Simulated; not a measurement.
**LaZn5 with scf.n_extra_bands changed**

Computed with a plane-wave PAW code (scalar-relativistic, PAW set soft_2): PBEsol, no spin polarisation, 420 eV cutoff, k-mesh 3×3×3. These are the settings of the reference run.

Cell:

```
cell
1.0
     2.6777   -4.6379   -4.1997
    -5.3554    0.0000   -4.1997
     2.6777    4.6379   -4.1997
La Zn
3 15
Direct
  0.6667 0.6667 0.6667
  0.3333 0.3333 0.3333
  0.0000 0.0000 0.0000
  0.3333 0.6667 0.0000
  0.0000 0.3333 0.6667
  0.6667 0.0000 0.3333
  0.6667 0.3333 0.0000
  0.3333 0.0000 0.6667
  0.0000 0.6667 0.3333
  0.0000 0.5000 0.0000
  0.6667 0.1667 0.6667
  0.3333 0.8333 0.3333
  0.3333 0.3333 0.8333
  0.0000 0.0000 0.5000
  0.6667 0.6667 0.1667
  0.1667 0.6667 0.6667
  0.8333 0.3333 0.3333
  0.5000 0.0000 0.0000
```

The reference run of this cell is solved again as a single point with these keys changed:

| key | reference run | changed run |
| --- | --- | --- |
| scf.n_extra_bands | not typed | 16 |

Does this change matter?



```
                                    quantity  reference run  changed run
energy, changed less reference (meV an atom)              0          0.0
                              pressure (GPa)            0.0          0.0
                        largest force (eV/Å)           0.00         0.00
                        gap on the mesh (eV)           0.00         0.00
```

The results hardly move, so this setting matters little here, or the typed value is the one that the program takes anyway. It took 8 iterations from the trained starting density.

Caveats: a single point, atoms not relaxed again.

Timing: 3 timed runs behind this (inputs of 6 to 18 atoms) took 2.5 to 15 s of wall time each, on 8 threads of Arm Neoverse V2. Of these: PBEsol single point (18 atoms), 2.5 s; PBEsol cell relaxation (6 atoms), 15 s. Launch command: `dft run input.yaml --threads 8 --pin off --max-ram 14336MiB --backend cpu --events-out ev --progress --plain --runs-dir out`. This isn't a like-for-like benchmark. The hosts were shared, so the times are rough. The program was a development build.
